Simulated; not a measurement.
## 7 guesses for B₂SbI₃ and where they end

Computed with an electronic-structure code, DFT PBE, scalar-relativistic, plane waves, PAW. All cells share a 420 eV cutoff and Γ-centred k meshes spaced at most about 0.3 Å⁻¹ (about 0.25 or finer for metals, 2π included). No spin polarisation in the final relaxations.

Each guess was relaxed in cell and atoms at zero pressure, within the symmetry of its start. These are static total energies at zero pressure. Coordination counts I atoms around B and Sb (those within 1.25 times the shortest such distance or 1.15 times the sum of covalent radii; a plus sign parts nearer from farther groups; the shortest distance is added where it is long for a bond; a slash parts the counts of unlike sites).

| guess | made from | start group | V start (Å³/atom) | end group | V end (Å³/atom) | coordination at the end | gap on mesh (eV) | E over the lowest end (meV/atom) |
| --- | --- | --- | --- | --- | --- | --- | --- | --- |
| 1 | random cell | P-6m2 | 34.3 | P-6m2 | 29.4 | B 3, Sb 6 from 3.8 Å | 0 | 0 |
| 2 | Ta2MnV3 type | R-3m | 29.9 | R-3m | 53.9 | B 3, Sb 6 from 3.8 Å | 0 | 129 |
| 3 | CsAu3Se2 type | P-3m1 | 31.9 | P6/mmm | 32.9 | B 3, Sb 12 from 4.4 Å | 0 | 557 |
| 4 | Zr3TiCu2 type | P4mm | 36.7 | P4mm | 30.2 | B 1/1+4, Sb 5 from 3.9 Å | 0 | 22 |
| 5 | random cell | P4/mmm | 35.4 | ? | ? | ? | ? | ? |
| 6 | LaGa2Rh3 type | P6/mmm | 29.3 | P6/mmm | 24.6 | B 6 from 2.7 Å, Sb 12 from 3.9 Å | 0 | 634 |
| 7 | Ti2CuSb3 type | P-4m2 | 30.7 | P-4m2 | 31.8 | B 1, Sb 4 | 0 | 527 |

Guess 5 as it starts:

```xyz
6
Lattice="5.2018 0.0000 0.0000 0.0000 5.2018 0.0000 0.0000 0.0000 7.8395" Properties=species:S:1:pos:R:3 pbc="T T T"
B     0.0000    2.6009    0.0000
B     2.6009    0.0000    0.0000
Sb    0.0000    0.0000    3.9198
I     2.6009    2.6009    0.0000
I     0.0000    0.0000    1.5601
I     0.0000    0.0000    6.2795
```

Task: Fill in the missing row: what does this guess relax into, and where does it rank?

Result: It ends in space group P4/mmm (No. 123), with a = 4.798 Å, c = 9.706 Å, 37.2 Å³/atom and no gap. It lies 0.67 eV/atom over the lowest end, above guess 6 and so the highest of the set. Counting I atoms around B and Sb, this end has B 2, Sb 2 and the lowest (guess 1) has B 3, Sb 6 from 3.8 Å. The lowest (guess 1) holds B–B chains (shortest 1.69 Å); in this end the shortest B–B distance is 3.39 Å.

```
CELL_PARAMETERS angstrom
4.79793 0.00000 0.00000
0.00000 4.79793 0.00000
0.00000 0.00000 9.70619
ATOMIC_POSITIONS crystal
B 0.00000 0.50000 0.00000
B 0.50000 0.00000 0.00000
Sb 0.00000 0.00000 0.50000
I 0.50000 0.50000 0.00000
I 0.00000 0.00000 0.18859
I 0.00000 0.00000 0.81141
```

Energies over the elements count from the elements' standard structures at the same level, with no fitted energy shifts.

Task: Is the lowest end bound against the elements?

Result: No: its formation energy is +0.72 eV/atom. It can't be a ground state, since the elements alone are lower.

No dispersion correction is applied, so the spacing and binding between layers, chains or molecules are poorly described (P4mm, P-4m2, P6/mmm at 32.9 Å³/atom, P4/mmm), and this can change margins and order among such cells. These runs have no spin–orbit coupling, which can matter for I and Sb. The reference form of I is held partly by dispersion forces, which this level lacks. Cells relaxed within their symmetry can be saddle points. A lower structure may well exist outside this small set. Some structure types and database cells were kept out of the candidates from the start, so a known form may be missing.

Cost: 7 of the runs behind this (PBE cell relaxation; inputs of 6 atoms) needed 83 s to 7.6 min of wall time each (median 2.4 min), on one thread of Intel Xeon at 2.7 GHz. Launch command: `dft run input.yaml --threads 1 --pin off --max-ram 2560MiB --backend cpu --events-out ev --progress --plain --runs-dir out`. The hosts were shared, so the times are rough. The program was a development build.
